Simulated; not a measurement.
## What DFT gives for SnCl$_{2}$

```yaml
crystal:
  lattice:
    - [8.97244, 0.00000, 0.00000]
    - [0.00000, 7.64733, 0.00000]
    - [0.00000, 0.00000, 4.51845]
  atoms:
    - { symbol: Sn, position: [0.08700, 0.26500, 0.25000] }
    - { symbol: Sn, position: [0.91300, 0.73500, 0.75000] }
    - { symbol: Sn, position: [0.58700, 0.23500, 0.75000] }
    - { symbol: Sn, position: [0.41300, 0.76500, 0.25000] }
    - { symbol: Cl, position: [0.07000, 0.86000, 0.25000] }
    - { symbol: Cl, position: [0.93000, 0.14000, 0.75000] }
    - { symbol: Cl, position: [0.57000, 0.64000, 0.75000] }
    - { symbol: Cl, position: [0.43000, 0.36000, 0.25000] }
    - { symbol: Cl, position: [0.83000, 0.48000, 0.25000] }
    - { symbol: Cl, position: [0.17000, 0.52000, 0.75000] }
    - { symbol: Cl, position: [0.33000, 0.02000, 0.75000] }
    - { symbol: Cl, position: [0.67000, 0.98000, 0.25000] }
```

Level: PBE, no spin polarisation; 420 eV; 3×4×6 Γ-centred mesh; fermi-dirac occupations (width 0.1 eV); the program, fixed geometry.

Task: Is there a gap, and of what kind?

Result: The gap is 3.03 eV, indirect (the least direct gap found is 3.27 eV). A semilocal functional usually gives too small a gap.

Task: Describe some of the short contacts.

Result: Sn–Cl at 2.83 Å: least valence density 0.24 e/Å³ and ELF 0.24 there. Both are smooth PAW fields, read partly inside the augmentation spheres.

Task: What does the stress say?

Result: The pressure is 0.3 GPa (compression positive), so with the atoms held at these fractions the cell is close to zero pressure.

Task: What is the character of the valence top and the conduction bottom?

Result: Within 0.7 eV of the edges, the states project mainly on Cl p (72 %) and Sn s (24 %) below the gap and on Sn p (77 %) and Cl p (12 %) above it.

Origin: a known structure type with other elements, at an estimated volume, so it need not be a known compound. Caveats: no spin-orbit coupling, which can shift this gap by tenths of an eV.

The run behind this (12 atoms in its input) needed 2.2 min of wall time on one thread (processor not recorded). The program was a development build.
